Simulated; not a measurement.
# Ag-Os-Os-Ag stack of (111) layers: electron–phonon coupling and resistivity

Wanted: the electron–phonon coupling λ, α²F(ω) and the phonon-limited resistivity of Ag-Os-Os-Ag stack of (111) layers, on meshes from cheap to dear.

Main program and level: unnamed code; DFT PBE, scalar-relativistic, plane waves, PAW; PAW set soft_1.

## Step 1: Set-up

The cell holds 4 atoms: 2 Ag and 2 Os. Cell: a = 2.709 Å, b = 2.709 Å, c = 17.637 Å, α = 90.0°, β = 90.0°, γ = 120.0°. Vacuum lies along c.

## Step 2: Rough relaxation

The start is far from rest, so a relaxation with loose thresholds does the first part.

File input.yaml:

```yaml
crystal:
  lattice:
    - [2.70946, 0.0, 0.0]
    - [-1.35473, 2.34646, 0.0]
    - [0.0, 0.0, 17.6368]
  atoms:
    - { symbol: Ag, position: [0.0, 0.0, 0.31184794] }
    - { symbol: Os, position: [0.33333333, 0.66666667, 0.43728265] }
    - { symbol: Os, position: [0.66666667, 0.33333333, 0.56271735] }
    - { symbol: Ag, position: [0.0, 0.0, 0.68815206] }
  periodic: [true, true, false]
kpoints:
  mp_grid: { grid: [9, 9, 1] }
hamiltonian:
  xc: pbe
  pseudopotentials: { kind: paw, paw: { folder: soft_1 } }
scf:
  occupations: { method: gaussian, width: 0.1 }
output:
  forces: true
  stress: true
  eigenvalues: true
relax:
  adjacent_minimum: "off"
  f_tol: 0.05
  max_steps: 80
  cell: { stress_2d_tol: 0.02 }
```

Run with:

```console
> dft run input.yaml --threads 4 --pin off --max-ram 12288MiB --backend cpu --events-out ev --progress --plain --runs-dir out
```

Numbers of over 12 decimals in the logs are rounded to 6 here.

What it wrote:

```text
Warning: crystal.periodic: the lattice vector that does not repeat stood 0.000° off the slab's normal, 17.637 Å along it as the deck builds it. The run solves the slab on a vector along the normal, 37.074 Å long, with every atom where it was (on the deck's vector they left 11.00 Å outside them, and the widest stretch free of ions among them is 2.21 Å). A fractional position that the run reports is one of the run's ce [...]
The last accepted step is kept in <dir> (removed where the run ends without a failure and the disk answers)
crystal.periodic: the lattice vector that does not repeat stood 0.000° off the slab's normal, 17.637 Å along it as the deck builds it. The run solves the slab on a vector along the normal, 37.074 Å long, with every atom where it was (on the deck's vector they left 11.00 Å outside them, and the widest stretch free of ions among them is 2.21 Å). A fractional position that the run reports is one of the run's cell, which [...]
Engine: dft, aarch64-unknown-linux-gnu
Pseudopotentials: kind: paw
Pseudopotential: Ag, paw, valence charge 19, recommended cutoff 420 eV (normal), soft_1/Ag.paw
Pseudopotential: Os, paw, valence charge 16, recommended cutoff 420 eV (normal), soft_1/Os.paw
Functional definition: PBE
  parameter kappa = 0.804
  parameter beta = 0.066725
  exchange = pbe_x(kappa = kappa, mu = beta*pi^2/3)
  correlation = pbe_c(beta = beta)
Crystal: 4 atoms, lattice volume = 235.701 Å³
Basis set: ecut = 420 eV, 4653 PW (Γ), exchange–correlation on 40×40×500 points (8 copies of the dense FFT grid, shifted against one another)
Bands: 42, of which v1, the nominal top of the filled ones, is band 35 counted from 1 (34 counted from 0)
Symmetry: 12 space group operations
Space group: P-3m1 (ITA 164), of the structure as read, at distance tolerance 6.2e-5 Å
k-points: 12 of 81
Non-local potential: Ag, projectors of the file, l = 0: 3, l = 1: 2, l = 2: 2, l = 3: 1
Non-local potential: Os, projectors of the file, l = 0: 3, l = 1: 2, l = 2: 2, l = 3: 1
PAW form: soft (Blöchl's): semilocal exchange-correlation on the pseudo side does not see the compensation charge
PAW one-centre angular grid: Ag, 590 points (default); XC on 64 Gauss nodes
PAW one-centre angular grid: Os, 590 points (default); XC on 64 Gauss nodes
Initial density: superposition of atomic densities (neutral atoms: chi_scale 0, normalization atom)
Initial wavefunctions: pseudopotential atomic-orbital guess
Functional: x = pbe(κ = 0.804, μ = 0.219515), c = pbe(β = 0.066725)
SCF iter   1: F=—  HF=-37953.206321 eV  |F-HF|=—  |Δ(HF+E_count)|=         —  Δρ=5.29e-2  dr2=3.65e1  ethr=3.10e-3  ⟨swp⟩=17.0  Hψ=4127  notcnv=0  defer=1
preconditioner: auto → LDOS  [metal: Δε(μ)=0.080 eV  Ē_g=7.252 eV  σ=0.100 eV  W_gap=0.40  n_scr=26 (ndim 8)  ℏωp=14.9 eV  f_vac=0.718  D(μ)=2.43/eV (n_scr^D=16)  β→1.0]
SCF iter   2: F=—  HF=-37951.415246 eV  |F-HF|=—  |Δ(HF+E_count)|=    1.79e0  Δρ=2.68e-2  dr2=4.01e0  ethr=3.10e-3  ⟨swp⟩=3.9  Hψ=1324  notcnv=0  defer=23
SCF iter   3: F=—  HF=-37950.534230 eV  |F-HF|=—  |Δ(HF+E_count)|=   8.81e-1  Δρ=1.07e-2  dr2=8.28e-1  ethr=3.10e-3  ⟨swp⟩=3.8  Hψ=1330  notcnv=0  defer=17
SCF iter   4: F=—  HF=-37950.469646 eV  |F-HF|=—  |Δ(HF+E_count)|=   6.46e-2  Δρ=5.41e-3  dr2=1.09e-1  ethr=1.18e-3  ⟨swp⟩=3.3  Hψ=1080  notcnv=0  defer=18
SCF iter   5: F=—  HF=-37950.453328 eV  |F-HF|=—  |Δ(HF+E_count)|=   1.63e-2  Δρ=1.02e-3  dr2=4.35e-3  ethr=1.55e-4  ⟨swp⟩=3.2  Hψ=1153  notcnv=0  defer=18
SCF iter   6: F=—  HF=-37950.454194 eV  |F-HF|=—  |Δ(HF+E_count)|=   8.66e-4  Δρ=2.57e-4  dr2=2.64e-4  ethr=6.21e-6  ⟨swp⟩=3.3  Hψ=1047  notcnv=0  defer=18
SCF iter   7: F=—  HF=-37950.454285 eV  |F-HF|=—  |Δ(HF+E_count)|=   9.07e-5  Δρ=8.07e-5  dr2=3.02e-5  ethr=3.77e-7  ⟨swp⟩=3.6  Hψ=1150  notcnv=0  defer=18
SCF iter   8: F=—  HF=-37950.454196 eV  |F-HF|=—  |Δ(HF+E_count)|=   8.91e-5  Δρ=3.28e-5  dr2=3.85e-6  ethr=4.31e-8  ⟨swp⟩=3.3  Hψ=1099  notcnv=0  defer=18
SCF iter   9: F=—  HF=-37950.454199 eV  |F-HF|=—  |Δ(HF+E_count)|=   2.57e-6  Δρ=8.87e-6  dr2=2.11e-7  ethr=5.50e-9  ⟨swp⟩=3.5  Hψ=1091  notcnv=0  defer=18
SCF iter  10: F=-37950.454199 eV  HF=-37950.454199 eV  |F-HF|=1.43e-7  |Δ(HF+E_count)|=   5.68e-7  Δρ=2.98e-6  dr2=2.62e-8  ethr=1.43e-10  ⟨swp⟩=21.2  Hψ=3608  notcnv=0
SCF 1 converged in 10 iterations: F = -37950.454199 eV  dr2 = 2.62e-8
  greatest PAW one-centre occupation: 1.001 electrons in one spin orbital (limit 2), on the Ag atom at site 3 (counted from 0), in its partial waves of l = 0
relax step   1: F+E_penalty+E_count = -37950.45419928 eV  Δ(F+E_penalty+E_count) = +0.000e0 eV  max|allowed force component| = 3.144e0 eV/Å  Δτ_max = 0.0000 Å  P = +16.354 N/m  Ω = 235.701 Å³  fix = [c, alpha, beta]  reactions: c +0.000 N/m  (10 SCF iters, dr2 threshold 1.00e-7 eV, accepted)
Crystal: 4 atoms, lattice volume = 252.935 Å³
Basis set: ecut = 420 eV, 5007 PW (Γ), exchange–correlation on 40×40×500 points (8 copies of the dense FFT grid, shifted against one another)
Initial density: handed on by an earlier stage of this run
Initial wavefunctions: those handed on with the density
iter 1 solved again at ethr=1.03e-3 eV; its pass at ethr=3.10e-3 eV (dr2=7.18e-1 eV) is discarded
SCF iter   1: F=—  HF=-37951.106116 eV  |F-HF|=—  |Δ(HF+E_count)|=         —  Δρ=1.19e-2  dr2=6.93e-1  ethr=1.03e-3  ⟨swp⟩=2.0  Hψ=3817  notcnv=0
preconditioner: auto → LDOS  [metal: Δε(μ)=0.087 eV  Ē_g=7.256 eV  σ=0.100 eV  W_gap=0.45  n_scr=24 (ndim 8)  ℏωp=14.4 eV  f_vac=0.709  D(μ)=3.26/eV (n_scr^D=18)  β→1.0]
SCF iter   2: F=—  HF=-37951.128800 eV  |F-HF|=—  |Δ(HF+E_count)|=   2.27e-2  Δρ=1.41e-2  dr2=6.69e-1  ethr=9.91e-4  ⟨swp⟩=4.4  Hψ=1219  notcnv=0
SCF iter   3: F=—  HF=-37950.957343 eV  |F-HF|=—  |Δ(HF+E_count)|=   1.71e-1  Δρ=1.72e-3  dr2=3.48e-2  ethr=9.56e-4  ⟨swp⟩=2.9  Hψ=1113  notcnv=0  defer=21
SCF iter   4: F=—  HF=-37950.960257 eV  |F-HF|=—  |Δ(HF+E_count)|=   2.91e-3  Δρ=1.13e-3  dr2=4.24e-3  ethr=4.97e-5  ⟨swp⟩=3.4  Hψ=1126  notcnv=0  defer=21
SCF iter   5: F=—  HF=-37950.959239 eV  |F-HF|=—  |Δ(HF+E_count)|=   1.02e-3  Δρ=3.51e-4  dr2=1.93e-4  ethr=6.06e-6  ⟨swp⟩=3.5  Hψ=1094  notcnv=0  defer=21
SCF iter   6: F=—  HF=-37950.959272 eV  |F-HF|=—  |Δ(HF+E_count)|=   3.32e-5  Δρ=2.24e-4  dr2=1.35e-4  ethr=2.76e-7  ⟨swp⟩=3.1  Hψ=1132  notcnv=0  defer=21
SCF iter   7: F=—  HF=-37950.959237 eV  |F-HF|=—  |Δ(HF+E_count)|=   3.51e-5  Δρ=5.96e-5  dr2=6.67e-6  ethr=1.93e-7  ⟨swp⟩=3.5  Hψ=1077  notcnv=0  defer=21
SCF iter   8: F=—  HF=-37950.959236 eV  |F-HF|=—  |Δ(HF+E_count)|=   1.16e-6  Δρ=1.45e-5  dr2=5.63e-7  ethr=9.52e-9  ⟨swp⟩=3.5  Hψ=1149  notcnv=0  defer=21
[...]
SCF iter   5: F=—  HF=-37951.112679 eV  |F-HF|=—  |Δ(HF+E_count)|=   3.12e-5  Δρ=1.23e-4  dr2=4.51e-5  ethr=6.68e-7  ⟨swp⟩=3.1  Hψ=958  notcnv=0  defer=2
SCF iter   6: F=—  HF=-37951.112691 eV  |F-HF|=—  |Δ(HF+E_count)|=   1.23e-5  Δρ=1.03e-4  dr2=2.44e-5  ethr=6.45e-8  ⟨swp⟩=3.8  Hψ=1292  notcnv=0  defer=2
SCF iter   7: F=—  HF=-37951.112685 eV  |F-HF|=—  |Δ(HF+E_count)|=   5.87e-6  Δρ=1.67e-5  dr2=6.94e-7  ethr=3.48e-8  ⟨swp⟩=3.0  Hψ=944  notcnv=0  defer=2
SCF iter   8: F=-37951.112686 eV  HF=-37951.112686 eV  |F-HF|=7.88e-8  |Δ(HF+E_count)|=   9.83e-7  Δρ=8.37e-6  dr2=1.48e-7  ethr=5.71e-10  ⟨swp⟩=14.8  Hψ=3158  notcnv=0
SCF 3 converged in 8 iterations: F = -37951.112686 eV  dr2 = 1.48e-7
relax step   3: F+E_penalty+E_count = -37951.11268593 eV  Δ(F+E_penalty+E_count) = -1.534e-1 eV  max|allowed force component| = 7.759e-1 eV/Å  Δτ_max = 0.0969 Å  P = -2.487 N/m  Ω = 247.724 Å³  energy of the carried Pulay correction = -2.643e-3 eV  fix = [c, alpha, beta]  reactions: c -0.000 N/m  (8 SCF iters, dr2 threshold 4.00e-7 eV, accepted)
[...]
relax step   4: F+E_penalty+E_count = -37951.14604500 eV  Δ(F+E_penalty+E_count) = -3.336e-2 eV  max|allowed force component| = 2.403e-1 eV/Å  Δτ_max = 0.0956 Å  P = +2.252 N/m  Ω = 246.102 Å³  energy of the carried Pulay correction = -2.294e-3 eV  fix = [c, alpha, beta]  reactions: c +0.000 N/m  (7 SCF iters, dr2 threshold 4.00e-7 eV, accepted)
[...]
relax step   5: F+E_penalty+E_count = -37951.15194274 eV  Δ(F+E_penalty+E_count) = -5.898e-3 eV  max|allowed force component| = 8.717e-3 eV/Å  Δτ_max = 0.0204 Å  P = +0.107 N/m  Ω = 247.458 Å³  energy of the carried Pulay correction = -2.586e-3 eV  fix = [c, alpha, beta]  reactions: c +0.000 N/m  (6 SCF iters, dr2 threshold 4.00e-7 eV, accepted)
[...]
relax step   6: F+E_penalty+E_count = -37951.15195322 eV  Δ(F+E_penalty+E_count) = -1.048e-5 eV  max|allowed force component| = 4.439e-4 eV/Å  Δτ_max = 0.0020 Å  P = +0.003 N/m  Ω = 247.512 Å³  energy of the carried Pulay correction = -2.597e-3 eV  fix = [c, alpha, beta]  reactions: c +0.000 N/m  (5 SCF iters, dr2 threshold 1.04e-8 eV, accepted)
[...]
relax step   7: F+E_penalty+E_count = -37951.15410964 eV  Δ(F+E_penalty+E_count) = -2.156e-3 eV  max|allowed force component| = 1.206e-3 eV/Å  Δτ_max = 0.0000 Å  P = -0.038 N/m  Ω = 247.512 Å³  fix = [c, alpha, beta]  reactions: c -0.000 N/m  stress off target by 3.79e-2 N/m on what of the cell is left free  SCF on the basis re-selected at this cell (its energy is not comparable with the rows above)  (10 SCF iters)
[...]
relax step   8: F+E_penalty+E_count = -37951.15411664 eV  Δ(F+E_penalty+E_count) = -7.001e-6 eV  max|allowed force component| = 1.143e-4 eV/Å  Δτ_max = 0.0000 Å  P = +0.000 N/m  Ω = 247.478 Å³  energy of the carried Pulay correction = +5.920e-6 eV  fix = [c, alpha, beta]  reactions: c +0.000 N/m  (4 SCF iters, dr2 threshold 1.30e-9 eV, accepted)
iter 1 solved again at ethr=7.20e-8 eV; its pass at ethr=3.10e-3 eV (dr2=5.04e-5 eV) is discarded
SCF iter   1: F=—  HF=-37951.154151 eV  |F-HF|=—  |Δ(HF+E_count)|=         —  Δρ=6.07e-7  dr2=3.63e-9  ethr=7.20e-8  ⟨swp⟩=7.5  Hψ=6390  notcnv=0
eigensolver tolerance schedule: the retry pair's looser diagonalisation over-reported the residual by 13893.33 of it (diagonalisation noise at 0.48 of the residual, at the tolerance the schedule requests for it); recorded, not acted on — ethr = c·dr2/N_el stays at c = 1.0e-1
SCF iter   2: F=—  HF=-37951.154112 eV  |F-HF|=—  |Δ(HF+E_count)|=   3.90e-5  Δρ=7.00e-7  dr2=3.84e-9  ethr=5.18e-12  ⟨swp⟩=7.2  Hψ=2477  notcnv=0
SCF iter   3: F=—  HF=-37951.154112 eV  |F-HF|=—  |Δ(HF+E_count)|=   1.10e-9  Δρ=2.55e-7  dr2=2.50e-10  ethr=5.18e-12  ⟨swp⟩=2.2  Hψ=725  notcnv=0
SCF iter   4: F=—  HF=-37951.154112 eV  |F-HF|=—  |Δ(HF+E_count)|=  5.82e-11  Δρ=1.35e-7  dr2=1.58e-10  ethr=1.00e-12  ⟨swp⟩=2.6  Hψ=830  notcnv=0
SCF iter   5: F=—  HF=-37951.154112 eV  |F-HF|=—  |Δ(HF+E_count)|=  6.55e-11  Δρ=4.63e-8  dr2=2.48e-11  ethr=1.00e-12  ⟨swp⟩=1.2  Hψ=520  notcnv=0
SCF iter   6: F=—  HF=-37951.154112 eV  |F-HF|=—  |Δ(HF+E_count)|=  6.55e-11  Δρ=1.85e-8  dr2=3.45e-12  ethr=1.00e-12  ⟨swp⟩=1.3  Hψ=562  notcnv=0
SCF iter   7: F=-37951.154112 eV  HF=-37951.154112 eV  |F-HF|=1.46e-10  |Δ(HF+E_count)|=  7.28e-12  Δρ=1.85e-8  dr2=2.28e-12  ethr=1.00e-12  ⟨swp⟩=15.8  Hψ=3762  notcnv=0
SCF 9 converged in 7 iterations: F = -37951.154112 eV  dr2 = 2.28e-12
relax step   9: F+E_penalty+E_count = -37951.15411168 eV  Δ(F+E_penalty+E_count) = +4.965e-6 eV  max|allowed force component| = 1.202e-4 eV/Å  Δτ_max = 0.0000 Å  P = +0.000 N/m  Ω = 247.478 Å³  fix = [c, alpha, beta]  reactions: c +0.000 N/m  stress off target by 8.53e-5 N/m on what of the cell is left free  SCF on the basis re-selected at this cell (its energy is not comparable with the rows above)  (7 SCF iters)
basis re-selected at this cell: Δ(F+E_penalty+E_count) = +4.965e-6 eV, ΔP = +0.000 N/m vs the last step (what re-selecting the basis moved, of the pressure what is left beyond the Pulay correction that the steps carried, after the strain that the cell walked since its last selection, with what the two solves' SCF thresholds leave and, on support functions, any second-order correction that the steps lacked; it is no m [...]
SCF converged after 7 iterations
Free energy (F): -37951.154112 eV
Harris-Foulkes:  -37951.154112 eV  (|F-HF|=1.46e-10)
Internal energy: -37951.136054 eV  (E = F + TS)
E sigma→0 (E₀):  -37951.145083 eV
Entropy (-TS):   -0.018058 eV (-4.515 meV/atom)
Fermi energy:    -4.631300 eV
--- Per-component energies (eV) ---
  E_band       = -2398.835086
  E_kinetic    = 1916.547241
  E_local      = -416034.365901  (includes V_loc(G=0)·N_el)
  E_nonlocal   = 456.711438
  E_hartree    = 206827.406380
  E_xc         = -783.758830
  E_vxc        = -892.238606  (∫ρ·V_xc dr)
  E_paw        = -26005.327302  (= ΣΔE_a)
  E_vpaw       = -1500.303252  (= ΣTr[D̂ρ^β])
  E_aug_tail   = 0.001695  (compensation charges beyond the density's cutoff)
  E_ewald      = 195671.649224
  E_smearing   = -0.018058  (= −TS)
  E_closure    = 0.000000  (closes the sum)
  Σ components = -37951.154112   (vs F -37951.154112, Δ=0.00e0)
--- Forces (eV/Å), atoms counted from 1 ---
  atom   1  Ag     0.00000000     0.00000000     0.00010889
  atom   2  Os    -0.00000000    -0.00000000    -0.00012017
  atom   3  Os    -0.00000000     0.00000000     0.00012017
  atom   4  Ag     0.00000000    -0.00000000    -0.00010889
  max |Σ_I F_I| component: 2.31e-18 eV/Å
--- 2D stress c σ (N/m, compression-positive) ---
        0.000085       0.000000      -0.000000
        0.000000       0.000085      -0.000000
       -0.000000      -0.000000       0.000000
  P = ½ c Tr σ = 0.0001 N/m
--- Band table (eV; the first three rows and the last of 12) ---
  k-point 0: bands = [... 31 lower, -7.4701, -7.2115, -7.2115, -6.7075, -5.5588, -4.8009, -4.8009, -4.4315, ... 3 higher]
  k-point 1: bands = [... 31 lower, -7.3881, -7.2125, -6.9532, -6.7734, -5.4758, -4.8631, -4.8483, -4.3578, ... 3 higher]
  k-point 2: bands = [... 31 lower, -7.4755, -6.8529, -6.7289, -5.9776, -5.8577, -4.5799, -4.2483, -3.1058, ... 3 higher]
  k-point 11: bands = [... 31 lower, -6.9650, -6.5286, -4.3689, -3.6280, -3.6280, 0.2797, 0.2797, 1.1184, ... 3 higher]
--- Relaxed structure (7 steps of the walk, 7 accepted, 2 SCFs on fresh bases) ---
  F+E_penalty+E_count = -37951.15411168 eV   max|allowed force component| = 1.202e-4 eV/Å   (the final SCF, on the basis selected at the relaxed cell)
  cell:  # Å, volume = 247.4780 Å³
    - [2.776327, 0.0, 0]
    - [-1.388163, 2.404370, 0]
    - [0, 0, 37.073601007232]
  atoms:
    - { symbol: Ag, position: [-9.309121655611796e-18, -2.6597490444605185e-18, 0.143805] }
    - { symbol: Os, position: [0.333333, 0.666667, 0.210698] }
    - { symbol: Os, position: [0.666667, 0.333333, 0.265026] }
    - { symbol: Ag, position: [9.309121655611796e-18, 2.6597490444605193e-18, 0.331919] }
```

Wall time 30 s (4 threads of Arm Neoverse V1, shared host); peak memory 0.65 GiB.

Step by step:

```csv
step,energy less that of the first step (eV),largest force component (eV/Å),volume (Å³)
1,0.0000,3.1438,235.70
2,-0.5050,2.8663,252.94
3,-0.6585,0.7759,247.72
4,-0.6918,0.2403,246.10
5,-0.6977,0.0087,247.46
6,-0.6978,0.0004,247.51
7*,-0.6999,0.0012,247.51
8,-0.6999,0.0001,247.48
9*,-0.6999,0.0001,247.48
```

Relaxation steps marked * repeat the geometry before them on a plane-wave basis chosen anew for their cell, so energy and pressure can jump there.

The run keeps the 12 symmetry operations that it works with, so distortions that break them were not tested.

```csv
cell as run,before,after,change
a (Å),2.709,2.776,+2.5 %
b (Å),2.709,2.776,+2.5 %
```

The atoms that moved most (Å, along periodic axes as changes of fractional coordinates times the final cell, across vacuum about the mean position):

```csv
atom,dx,dy,dz,length
Ag4,0.000,0.000,0.169,0.169
Ag1,0.000,0.000,-0.169,0.169
Os3,0.000,0.000,-0.099,0.099
Os2,0.000,0.000,0.099,0.099
```

The relaxed structure:

```xyz
4
Lattice="2.7763 0.0000 0.0000 -1.3882 2.4044 0.0000 0.0000 0.0000 37.0736" Properties=species:S:1:pos:R:3
Ag    0.0000    0.0000    5.3314
Os    0.0000    1.6029    7.8113
Os    1.3882    0.8015    9.8255
Ag    0.0000    0.0000   12.3054
```

This step gave:

- metallic on mesh: yes
- gap on the k-mesh: 0 eV

The relaxation ends with a largest force component of 1.2e-4 eV/Å.

## Step 3: Relaxing cell and atoms

The structure is brought to rest under this functional.

input.yaml, the sections that differ from step 2:

```yaml
crystal:
  lattice:
    - [2.7763268867, 0.0, 0.0]
    - [-1.3881634434, 2.4043696131, 0.0]
    - [0.0, 0.0, 37.0736010072]
  atoms:
    - { symbol: Ag, position: [0.0, 0.0, 0.1438046996] }
    - { symbol: Os, position: [0.3333333333, 0.6666666667, 0.2106978009] }
    - { symbol: Os, position: [0.6666666667, 0.3333333333, 0.2650261515] }
    - { symbol: Ag, position: [0.0, 0.0, 0.3319192528] }
  periodic: [true, true, false]
kpoints:
  mp_grid: { grid: [12, 12, 1] }
relax:
  adjacent_minimum: "off"
  f_tol: 0.005
  max_steps: 80
  cell: { stress_2d_tol: 0.02 }
# hamiltonian, scf, output: as in step 2
```

What it wrote:

```text
[the first part of the log is left out]
  E_vpaw       = -1500.433190  (= ΣTr[D̂ρ^β])
  E_aug_tail   = 0.001688  (compensation charges beyond the density's cutoff)
  E_ewald      = 195916.326412
  E_smearing   = -0.014499  (= −TS)
  E_closure    = -0.000000  (closes the sum)
  Σ components = -37951.187149   (vs F -37951.187149, Δ=0.00e0)
--- Forces (eV/Å), atoms counted from 1 ---
  atom   1  Ag     0.00000000     0.00000000     0.00075064
  atom   2  Os     0.00000000    -0.00000000     0.00038800
[...]
-0.000000       0.000000      -0.000000
  P = ½ c Tr σ = -0.0164 N/m
--- Band table (eV; the first three rows and the last of 19) ---
[...]
--- Relaxed structure (4 steps of the walk, 3 accepted, 1 SCFs on fresh bases) ---
[...]
cell:  # Å, volume = 246.6533 Å³
    - [2.771697, 2.881940718707277e-11, 0]
    - [-1.385848, 2.400360, 0]
    - [0, 0, 37.0736010072]
  atoms:
    - { symbol: Ag, position: [0, 0, 0.143372] }
    - { symbol: Os, position: [0.333333, 0.666667, 0.210659] }
    - { symbol: Os, position: [0.666667, 0.333333, 0.265065] }
    - { symbol: Ag, position: [0, 0, 0.332352] }
```

It took 25 s on 4 threads; peak memory 0.7 GiB; 94 s of CPU time.

Step by step:

```csv
step,energy less that of the first step (eV),largest force component (eV/Å),volume (Å³)
1,0.0000,0.0435,247.48
2,0.0005,0.0745,246.18
3,-0.0012,0.0057,246.55
4,-0.0012,0.0008,246.65
5,-0.0011,0.0008,246.65
```

The log counts 1 steps on a newly chosen plane-wave basis, not all of them marked here; energy and pressure can jump at such steps. Relaxation step 2 was tried and not accepted.

```csv
cell as run,before,after,change
a (Å),2.776,2.772,-0.2 %
b (Å),2.776,2.772,-0.2 %
```

The atoms that moved most (Å, along periodic axes as changes of fractional coordinates times the final cell, across vacuum about the mean position):

```csv
atom,dx,dy,dz,length
Ag1,0.000,0.000,-0.016,0.016
Ag4,0.000,0.000,0.016,0.016
```

The relaxed structure:

```xyz
4
Lattice="2.7717 0.0000 0.0000 -1.3858 2.4004 0.0000 0.0000 0.0000 37.0736" Properties=species:S:1:pos:R:3
Ag    0.0000    0.0000    5.3153
Os    0.0000    1.6002    7.8099
Os    1.3858    0.8001    9.8269
Ag    0.0000    0.0000   12.3215
```

The relaxation ends with a largest force component of 7.5e-4 eV/Å.

(Continued in part 2 of 4.)

[Logs are printed without paths, hosts, clocks, repeated set-up lines and the standing remarks that a program may print on its own settings, such as how far it seeks lower states.]

[Hosts, paths, dates, database ids (printed as entryN), source tags and the programs' standing remarks are cut or masked in the printed files.]
